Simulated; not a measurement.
## Structures of GaSb$_{3}$: which is lowest?

Plane-wave DFT with scalar-relativistic PAW potentials, cutoff 420 eV, Γ-centred meshes chosen by cell and gap, Gaussian smearing with energies taken to zero width. Every cell was relaxed (cell and atoms) in a run of its own, within the symmetry of its start. Functional: PBE.

Relaxed structures (starts from databases or built by putting these elements on another compound's sites):
A. P6_3/mmc, 8 atoms in the computed cell, a = 4.729 Å, c = 11.728 Å; sites (symmetry × multiplicity) Ga -6m2 × 2, Sb -6m2 × 2 + 3m. × 4; start: built
B. P4/mmm, 4 atoms in the computed cell, a = 4.842 Å, c = 4.484 Å; sites (symmetry × multiplicity) Ga 4/mmm × 1, Sb 4/mmm × 1 + mmm. × 2; start: built
C. Pm-3n, 8 atoms in the computed cell, a = 5.968 Å; sites (symmetry × multiplicity) Ga m-3. × 2, Sb -4m.2 × 6; start: built

Q: Rank them by energy. Could pressure change the order?

A:
```csv
structure,group,E − E(lowest) (meV/atom),V (Å³/atom),gap on mesh (eV)
A,P6_3/mmc,0.0,28.39,0.00
B,P4/mmm,52,26.29,0.00
C,Pm-3n,173,26.57,0.00
```

A is lowest, 52 meV/atom under B. B is denser by 2.10 Å³/atom, so pressure favours it: ΔE/ΔV, with ΔE in eV and 1 eV/Å³ = 160.2 GPa, gives about 3.9 GPa for equal enthalpy if both cells were rigid, a rough figure since the two compress differently. Other structures may lie lower than all of these, and vibrations aren't counted.

Spin-orbit coupling is left out, which matters for the bands of heavy elements.

Timing: 3 timed runs behind this (PBE cell relaxation; inputs of 4 to 8 atoms) took 94 s to 9.4 min of wall time each, on one thread (processor not recorded). Launch command: `dft run input.yaml --threads 1 --pin off --max-ram 2560MiB --backend cpu --events-out ev --progress --plain --runs-dir out`. The program was a development build.
